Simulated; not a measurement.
## CrSe2 (CdI2-type structure)

Method: PBEsol, scalar-relativistic; collinear spin; PAW, 420 eV, 10×10×6 k-mesh, Gaussian smearing of 0.05 eV. The datasets are the program's generated set soft_2.

```
CELL_PARAMETERS angstrom
3.44538 0.00000 0.00000
-1.72269 2.98379 0.00000
0.00000 0.00000 5.56646
ATOMIC_POSITIONS crystal
Cr 0.00000 0.00000 0.00000
Se 0.33333 0.66667 0.25847
Se 0.66667 0.33333 0.74153
```

This is a trial structure made by placing the elements on a prototype's sites, so it needn't be the stable form.

Magnetic state: ferromagnetic, site spin moments Cr 2.30; Se -0.14 μB.

Cell and atoms are those of this level's equilibrium.

The cell has space group P-3m1 (read at 0.01 Å). In it the stress is 0.00, 0.00, 0.00, 0.00, 0.00, 0.00 GPa and the largest force component 0.000 eV/Å. Each change below starts from this cell, without further relaxation. Stress is in GPa, positive in compression, in the order xx, yy, zz, yz, xz, xy; energies are counted from the cell above and are free energies with the smearing's entropy, which match forces and stress in a metal.

One atom was moved along a Cartesian axis, and these forces appeared. Which atom, and about how far?
| atom | Fx (eV/Å) | Fy | Fz |
| --- | --- | --- | --- |
| Cr1 | 0.365 | 0.064 | -0.100 |
| Se2 | -0.550 | -0.067 | 0.094 |
| Se3 | 0.185 | 0.003 | 0.007 |

Atom 2 (Se) is moved by 0.12 Å along x; the energy changes by 32.9 meV per cell.

What stress follows from an engineering strain of -2 % in zz, atoms carried along?

1.63, 1.63, 2.59, 0.00, 0.00, 0.00 GPa; the energy changes by 9.0 meV per cell. Spin moments: Cr 2.28; Se -0.13 μB.
```
atom  Fx (eV/Å)     Fy      Fz
 Cr1      0.000  0.000   0.000
 Se2      0.000  0.000   0.228
 Se3      0.000  0.000  -0.228
```
The change of the stress over the strain gives a clamped-atom stiffness of about 129 GPa for this component, a secant value that lies under the elastic constant in tension and over it in compression, by several per cent for each per cent of strain.
In a harmonic crystal the energy would rise by V(½Cε² − σ₀ε), with σ₀ the stress of the unstrained cell, = 9.2 meV, which matches.

The run wasn't fully tested for a lower electronic state. Site moments are of spin, integrated over atomic spheres. The structure is layered, and this functional has no dispersion term, so the layers' spacing is poorly fixed, often too long, and so is what hangs on it. Only parallel moments were tried, so the real magnetic order may be another.

Run times: 3 timed runs behind this (inputs of 3 atoms) needed 10 to 50 s of wall time each, on 4 threads (processor not recorded). Launch command: `dft run input.yaml --threads 4 --pin off --max-ram 4096MiB --backend cpu --events-out ev --progress --plain --runs-dir out`. The program was a development build.
